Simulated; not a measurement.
# Two self-consistent states of NiH

Aim: solve NiH (a thin film with vacuum on both sides) from each of its saved states, at one geometry and mesh, and see which is lowest and how they differ.

Program: an electronic-structure code. Level of theory: DFT, r2SCAN, with U = 5.85 eV and J = 0.43 eV on Ni d, dipole correction along c, plane waves, PAW. These are calculated values, not measurements.

## 1. Geometry

Cell: a = 2.964 Å, b = 3.656 Å, c = 20.383 Å, α = 90.00°, β = 90.00°, γ = 90.53°. Nearest neighbours (Å): H1: 3 Ni at 1.64 to 1.78; H2: 4 Ni at 1.98 to 2.18; Ni3: 4 H at 1.64 to 2.06, 5 Ni at 1.66 to 1.92; Ni4: 6 Ni at 1.60 to 2.19, 5 H at 1.76 to 2.24; H5: 4 Ni at 2.06 to 2.24; H6: 4 Ni at 1.76 to 1.97; Ni7: 6 Ni at 1.60 to 1.93, 4 H at 1.78 to 2.21; Ni8: 6 Ni at 1.66 to 1.93, 4 H at 1.69 to 2.23.

Coordinates:

```xyz
8
Lattice="2.9644 0.0000 0.0000 -0.0341 3.6558 0.0000 0.0000 0.0000 20.3825" Properties=species:S:1:pos:R:3 pbc="T T T"
H     1.2931    0.7476    8.5000
H     1.5242    2.5398   11.8825
Ni    0.0384    0.7184    9.5554
Ni    2.8686    2.7238   10.4342
H     0.1425    0.8339   11.6080
H     0.2229    2.6914    8.7026
Ni    1.4940    3.3822    9.9433
Ni    1.3611    1.6449    9.9286
```

The states: A, Ni3 up, Ni4 up, Ni7 up, Ni8 up (collinear spin); B, no atom with a moment over 0.3 μB (collinear spin). Each run reads its own saved solution as saved_state.

## 2. State A: the run

input.yaml reads:

```yaml
crystal:
  lattice:
    - [2.964429, 0.0, 0.0]
    - [-0.034103, 3.655839, 0.0]
    - [0.0, 0.0, 20.38254195]
  atoms:
    - { symbol: H, position: [0.438541, 0.204483, 0.41702355] }
    - { symbol: H, position: [0.522154, 0.694718, 0.58297645] }
    - { symbol: Ni, position: [0.01522, 0.196509, 0.46880276], spin: 2.0 }
    - { symbol: Ni, position: [0.976258, 0.745066, 0.51191657], spin: 2.0 }
    - { symbol: H, position: [0.050688, 0.228111, 0.56950559] }
    - { symbol: H, position: [0.083664, 0.736201, 0.42696466] }
    - { symbol: Ni, position: [0.514615, 0.925151, 0.48783349], spin: 2.0 }
    - { symbol: Ni, position: [0.464318, 0.449936, 0.48711501], spin: 2.0 }
kpoints:
  mp_grid: { grid: [6, 5, 1], shift: [0.5, 0.5, 0.0] }
magnetization:
  spin_polarized: true
scf:
  occupations: { method: fermi_dirac }
  lower_state_search: "off"
  max_iter: 200
hamiltonian:
  pseudopotentials: { kind: paw }
  xc: r2scan
  hubbard:
    projectors: all-electron-ortho-atomic
    sites: [{ species: Ni, l: d, u: 5.85, j: 0.43 }]
efield:
  axis: 3
  dipole_correction: true
basis:
  ecutwfc: 500
  fft_grid_basis: typed
output:
  forces: true
  stress: true
  eigenvalues: true
  bader: true
  populations: true
  elf: true
  write_potential: true
  volumetric_format: npy
  dos:
    e_range: [-12, 8]
    de: 0.05
    projected: { site_lists: { H: [H], Ni: [Ni] } }
    method: { smearing: { sigma: 0.1, scheme: gaussian } }
  write_potential_components: true
checkpoint:
  read: saved_state
```

The program printed (excerpt; [...] marks lines left out):

```text
Warning: RAYON_NUM_THREADS=1 ignored (pool sized by the plan → 1); use --threads N
H: projections on atomic orbitals take those of the free atom 1s1, of charge +0.00 (hamiltonian.pseudopotentials.projection_atoms); the dataset's partial waves leave at most 1.2e-11 of an orbital's norm unspanned inside its sphere
Ni: projections on atomic orbitals take those of the free atom [Ne] 3s2 3p6 3d8 4s2, of charge +0.00 (hamiltonian.pseudopotentials.projection_atoms); the dataset's partial waves leave at most 1.6e-6 of an orbital's norm unspanned inside its sphere
[...]
Pseudopotentials: kind: paw
Pseudopotential: H, paw, valence charge 1, recommended cutoff 500 eV (meta_gga), H.paw
Pseudopotential: Ni, paw, valence charge 18, recommended cutoff 500 eV (meta_gga), Ni.paw
Functional definition: r2SCAN
[...]
Crystal: 8 atoms, lattice volume = 220.895 Å³
Basis set: ecut = 500 eV, 5673 PW (Γ), exchange–correlation on 96×108×600 points (64 copies of the dense FFT grid, shifted against one another)
Bands: 51, of which v1, the nominal top of the filled ones, is band 38 counted from 1 (37 counted from 0)
Symmetry: 1 space group operations
k-points: 15 of 30 (time reversal used)
[...]
Starting moments: Σ|m| = 8 μB on 4 of 8 sites; this step starts from the density that it was given
[...]
spin-set hold released at iteration 7 (site moments contracting): the magnetisation degrees of freedom join the quasi-Newton model from the next iteration; the mixer history was flushed
[...]
WARN: The output density's exchange-correlation potential varies sharply where the density is thin. Do not read a vacuum level from v_tot or v_xc, or from such a field of the output density. On a cell that repeats whose density bears no net charge and no dipole along the vacuum's axis use [...]
  site 7 (l=d): U=5.8500  J=0.4300  Tr N=8.8963  E_int=200.416136  E_dc=198.794139  E_U=1.621996
--- Forces (eV/Å), atoms counted from 1 ---
  atom   1  H      0.49852651     0.11029777    -0.50284147
  atom   2  H      0.05564460    -0.01477371    -1.61352366
  atom   3  Ni    -8.44186982     2.05561049   -14.51308318
  atom   4  Ni     6.97293041   -10.51538706    20.21026143
  atom   5  H     -0.04179852     0.03571013    -1.36103089
  atom   6  H     -0.51858082    -0.11809006     0.50457109
  atom   7  Ni    -7.09910926    10.18688270    -5.06541444
  atom   8  Ni     8.57424316    -1.74026636     2.34076966
[...]
--- Stress (GPa, compression-positive) ---
       88.083160       2.273967       4.739244
        2.273998      71.732796      -4.290771
        4.739193      -4.290874       7.413716
  P = ⅓ Tr σ = 55.7432 GPa (557.432 kbar)
--- Band table (eV; the first three rows and the last of 30) ---
[...]
Occupation matrices written to <dir>
--- Löwdin populations: 8 sites ---
  site symbol       q [e]    m [muB]
     0      H      1.2036     0.0914
     1      H      1.2089     0.0991
     2     Ni     17.7055     0.5905
     3     Ni     17.6775     0.6459
     4      H      1.1681     0.1397
     5      H      1.1904     0.0451
     6     Ni     17.6716     0.7395
     7     Ni     17.5953     0.8687
  spilling = 0.007619 (of n_electrons = 76.000000)
--- Bader charges: 8 sites ---
  site symbol  charge [e]  shift [e]    m [muB]
     0      H     -0.1893     0.0017     0.0573
     1      H     -0.1743     0.0005     0.0832
     2     Ni      0.0811     0.0015     0.6074
     3     Ni      0.0971     0.0009     0.6542
     4      H     -0.0918     0.0002     0.1124
     5      H     -0.0973     0.0004     0.0317
     6     Ni      0.1488     0.0008     0.7475
     7     Ni      0.2257     0.0015     0.8837
  estimated error of the sums over rays = 4.8e-4 e
```

Run time: 8 min. Hardware: 1 thread of an Arm CPU, shared host; peak memory 0.99 GiB.

## 3. State A: levels and charges

States per cell by energy window, from dos.tsv and pdos.tsv (Gaussian smearing of 0.1 eV; eV from the Fermi level):

| from | to | total | up | down | H s | Ni s | Ni d |
| --- | --- | --- | --- | --- | --- | --- | --- |
| -8.0 | -7.0 | 3.96 | 1.87 | 2.08 | 0.41 | 0.30 | 3.15 |
| -7.0 | -6.0 | 3.69 | 1.75 | 1.94 | 0.34 | 0.23 | 3.03 |
| -6.0 | -5.0 | 3.62 | 1.83 | 1.78 | 0.33 | 0.24 | 2.95 |
| -5.0 | -4.0 | 3.99 | 2.01 | 1.98 | 0.36 | 0.21 | 3.33 |
| -4.0 | -3.0 | 5.67 | 3.49 | 2.18 | 0.34 | 0.20 | 5.04 |
| -3.0 | -2.0 | 4.99 | 2.54 | 2.46 | 0.50 | 0.18 | 4.24 |
| -2.0 | -1.0 | 3.02 | 1.29 | 1.73 | 0.62 | 0.13 | 2.21 |
| -1.0 | 0.0 | 2.16 | 0.99 | 1.16 | 0.67 | 0.08 | 1.35 |
| 0.0 | 1.0 | 2.02 | 0.40 | 1.62 | 0.53 | 0.08 | 1.36 |
| 1.0 | 2.0 | 2.11 | 0.16 | 1.95 | 0.48 | 0.06 | 1.52 |
| 2.0 | 3.0 | 0.86 | 0.40 | 0.46 | 0.46 | 0.16 | 0.13 |
| 3.0 | 4.0 | 1.07 | 0.61 | 0.46 | 0.43 | 0.38 | 0.12 |
| 4.0 | 5.0 | 1.73 | 0.94 | 0.80 | 0.43 | 0.66 | 0.13 |

By element, from the tables in the log (a charge is positive for electrons lost): Löwdin charges also hold the electrons that the projection spills.

| element | atoms | Bader charge (e) | Bader volume (Å³) | Löwdin charge (e) | Bader moment, size (μB) |
| --- | --- | --- | --- | --- | --- |
| H | 4 | -0.19 to -0.09 | 6.3 to 9.4 | -0.21 to -0.17 | 0.03 to 0.11 |
| Ni | 4 | +0.08 to +0.23 | 7.5 to 8.7 | +0.29 to +0.41 | 0.61 to 0.88 |

The Löwdin projection spills 0.8 % of the electrons and depends on the orbitals chosen; where it disagrees with Bader's partition, neither is an observable.

Eigenvalues of the corrected shells' occupation matrices:

| atom | shell | spin | eigenvalues |
| --- | --- | --- | --- |
| Ni3 | d | up | 0.95 0.96 0.97 0.97 0.98 |
| Ni3 | d | down | 0.64 0.82 0.89 0.93 0.96 |
| Ni4 | d | up | 0.95 0.96 0.97 0.98 0.98 |
| Ni4 | d | down | 0.61 0.81 0.90 0.92 0.95 |
| Ni7 | d | up | 0.96 0.97 0.98 0.98 0.99 |
| Ni7 | d | down | 0.54 0.76 0.90 0.95 0.97 |
| Ni8 | d | up | 0.96 0.97 0.98 0.99 0.99 |
| Ni8 | d | down | 0.33 0.84 0.90 0.97 0.97 |

The main site moments: Ni3 up, Ni4 up, Ni7 up, Ni8 up.

## 4. Run from state B

Edit input.yaml of step 2 so:

```diff
@@ -8,8 +8,8 @@
     - { symbol: H, position: [0.522154, 0.694718, 0.58297645] }
-    - { symbol: Ni, position: [0.01522, 0.196509, 0.46880276], spin: 2.0 }
-    - { symbol: Ni, position: [0.976258, 0.745066, 0.51191657], spin: 2.0 }
+    - { symbol: Ni, position: [0.01522, 0.196509, 0.46880276] }
+    - { symbol: Ni, position: [0.976258, 0.745066, 0.51191657] }
     - { symbol: H, position: [0.050688, 0.228111, 0.56950559] }
     - { symbol: H, position: [0.083664, 0.736201, 0.42696466] }
-    - { symbol: Ni, position: [0.514615, 0.925151, 0.48783349], spin: 2.0 }
-    - { symbol: Ni, position: [0.464318, 0.449936, 0.48711501], spin: 2.0 }
+    - { symbol: Ni, position: [0.514615, 0.925151, 0.48783349] }
+    - { symbol: Ni, position: [0.464318, 0.449936, 0.48711501] }
 kpoints:
@@ -38,3 +38,2 @@
   eigenvalues: true
-  bader: true
   populations: true
```

The program printed (excerpt; [...] marks lines left out):

```text
Warning: RAYON_NUM_THREADS=1 ignored (pool sized by the plan → 1); use --threads N
H: projections on atomic orbitals take those of the free atom 1s1, of charge +0.00 (hamiltonian.pseudopotentials.projection_atoms); the dataset's partial waves leave at most 1.2e-11 of an orbital's norm unspanned inside its sphere
Ni: projections on atomic orbitals take those of the free atom [Ne] 3s2 3p6 3d8 4s2, of charge +0.00 (hamiltonian.pseudopotentials.projection_atoms); the dataset's partial waves leave at most 1.6e-6 of an orbital's norm unspanned inside its sphere
band count auto-derived: 50 (N_el = 76.0; filled up to band 38; 46 by the electrons, moments and atoms)
[...]
[... 4 set-up lines as earlier in the session ...]
[...]
Crystal: 8 atoms, lattice volume = 220.895 Å³
[...]
WARN: The output density's exchange-correlation potential varies sharply where the density is thin. Do not read a vacuum level from v_tot or v_xc, or from such a field of the output density. On a cell that repeats whose density bears no net charge and no dipole along the vacuum's axis use [...]
--- Forces (eV/Å), atoms counted from 1 ---
  atom   1  H      0.50708960     0.14381482     0.03491097
  atom   2  H      0.22439965    -0.06742959    -1.68546366
  atom   3  Ni    -8.86000262     0.90218985   -14.32191802
  atom   4  Ni     8.19262112   -10.05046070    20.44406930
  atom   5  H     -0.00993049     0.22619649    -1.19116904
  atom   6  H     -0.35383517     0.06018425     0.51025837
  atom   7  Ni    -7.93519644     9.45958553    -5.76745647
  atom   8  Ni     8.23482318    -0.67407757     1.97666199
[...]
--- Stress (GPa, compression-positive) ---
       86.902366       2.212632       5.413275
        2.212622      65.027840      -3.851404
        5.413277      -3.851401       6.982713
  P = ⅓ Tr σ = 52.9710 GPa (529.710 kbar)
--- Band table (eV; the first three rows and the last of 30) ---
[...]
Occupation matrices written to <dir>
--- Löwdin populations: 8 sites ---
  site symbol       q [e]    m [muB]
     0      H      1.1103     0.0000
     1      H      1.1509     0.0000
     2     Ni     17.7209     0.0000
     3     Ni     17.7004     0.0000
     4      H      1.1180     0.0000
     5      H      1.1396     0.0000
     6     Ni     17.7207     0.0000
     7     Ni     17.7809     0.0000
  spilling = 0.007347 (of n_electrons = 76.000000)
```

Wall time 1.9 min (1 thread of an Arm CPU, shared host); peak memory 1 GiB.

## 5. State B: levels and charges

States per cell by energy window, from dos.tsv and pdos.tsv (Gaussian smearing of 0.1 eV; eV from the Fermi level):

| from | to | total | H s | Ni s | Ni d |
| --- | --- | --- | --- | --- | --- |
| -8.0 | -7.0 | 4.28 | 0.54 | 0.38 | 3.27 |
| -7.0 | -6.0 | 4.15 | 0.39 | 0.24 | 3.42 |
| -6.0 | -5.0 | 3.67 | 0.35 | 0.23 | 2.99 |
| -5.0 | -4.0 | 3.45 | 0.27 | 0.19 | 2.89 |
| -4.0 | -3.0 | 3.98 | 0.35 | 0.22 | 3.32 |
| -3.0 | -2.0 | 5.03 | 0.47 | 0.20 | 4.29 |
| -2.0 | -1.0 | 5.51 | 0.43 | 0.18 | 4.82 |
| -1.0 | 0.0 | 5.09 | 0.74 | 0.12 | 4.15 |
| 0.0 | 1.0 | 2.79 | 0.84 | 0.09 | 1.81 |
| 1.0 | 2.0 | 1.27 | 0.47 | 0.03 | 0.73 |
| 2.0 | 3.0 | 0.77 | 0.44 | 0.14 | 0.08 |
| 3.0 | 4.0 | 0.65 | 0.31 | 0.18 | 0.06 |
| 4.0 | 5.0 | 1.38 | 0.40 | 0.46 | 0.14 |

By element, from the tables in the log (a charge is positive for electrons lost): Löwdin charges also hold the electrons that the projection spills.

| element | atoms | Löwdin charge (e) |
| --- | --- | --- |
| H | 4 | -0.15 to -0.11 |
| Ni | 4 | +0.22 to +0.30 |

The Löwdin projection spills 0.7 % of the electrons and depends on the orbitals chosen; where it disagrees with Bader's partition, neither is an observable.

Occupation eigenvalues of the Hubbard shells:

| atom | shell | spin | eigenvalues |
| --- | --- | --- | --- |
| Ni3 | d | up | 0.84 0.86 0.94 0.94 0.96 |
| Ni3 | d | down | 0.84 0.86 0.94 0.94 0.96 |
| Ni4 | d | up | 0.84 0.87 0.93 0.94 0.96 |
| Ni4 | d | down | 0.84 0.87 0.93 0.94 0.96 |
| Ni7 | d | up | 0.79 0.85 0.95 0.97 0.98 |
| Ni7 | d | down | 0.79 0.85 0.95 0.97 0.98 |
| Ni8 | d | up | 0.81 0.87 0.94 0.96 0.97 |
| Ni8 | d | down | 0.81 0.87 0.94 0.96 0.97 |

## 6. Results

| state | free energy (meV/atom) | largest site moment (μB) | size of the net moment (μB/cell) | gap (eV) | pressure (GPa) | largest force (eV/Å) | SCF cycles |
| --- | --- | --- | --- | --- | --- | --- | --- |
| A | 0.0 | 0.84 | 3.18 | metal | 55.7 | 23.83 | 19 |
| B | 24.9 | 0.00 | 0.00 | metal | 53.0 | 24.21 | 16 |

State A lies lowest, 24.9 meV per atom under state B. The atoms are far from rest (forces to 24.2 eV/Å), so order and character hold for this geometry alone. Every run converged, so convergence alone does not show that a state is the lowest.

Limits of this run: the exchange-correlation potential is rough where the density is thin; the k mesh is coarse for a cell without a gap; atoms or cell far from equilibrium; stress is the mean over slab and vacuum; an input typed no starting moments.
